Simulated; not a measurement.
## Two states of LiVO₂

```
V O Li
1.0
     4.91819    0.00000    0.00000
    -0.95207    5.17538    0.00000
     0.00000    0.00000   18.22979
V O Li
1 2 1
Direct
  0.64665 0.45738 0.49237
  0.03557 0.69105 0.50641
  0.32543 0.25452 0.46627
  0.42006 0.95337 0.53373
```

Level: r2SCAN, dipole correction along c; 500 eV; 4×4×1 (shifted by 0.5, 0, 0 steps) mesh; fermi-dirac occupations (width 0.1 eV); the program, fixed geometry.

State A: no moments (no spin polarisation). State B: V1 up, O2 down (collinear spin).

**Question.** Which state is lower, and how do they differ?

**Answer.** State B is lower by 314.2 meV an atom at zero smearing; in free energy at this smearing B lies -302.6 meV an atom from A.

```json
{"state": "A", "free energy (meV/atom)": "302.6", "largest moment in a small sphere (μB)": "0.00", "net moment (μB/cell)": "0.00", "gap on mesh (eV)": "0.23", "pressure (GPa)": "-2.7", "largest force (eV/Å)": "5.15"}
{"state": "B", "free energy (meV/atom)": "0.0", "largest moment in a small sphere (μB)": "1.54", "net moment (μB/cell)": "2.00", "gap on mesh (eV)": "0.44", "pressure (GPa)": "-2.4", "largest force (eV/Å)": "4.39"}
```

Origin: a slab in vacuum, so it need not be a known compound. Caveats: the exchange-correlation potential is rough where the density is thin; an odd or shifted mesh can miss the band edges, so this level's true gap may be smaller; atoms or cell far from equilibrium; stress is the mean over slab and vacuum; the k mesh is coarse if the cell is a metal; the gap is not wide against the smearing.

Time and hardware: of two timed runs behind this (inputs of 4 atoms), the shorter needed 1.9 min of wall time and the longer 3.8 min, on one thread (processor not recorded). The program was a development build.
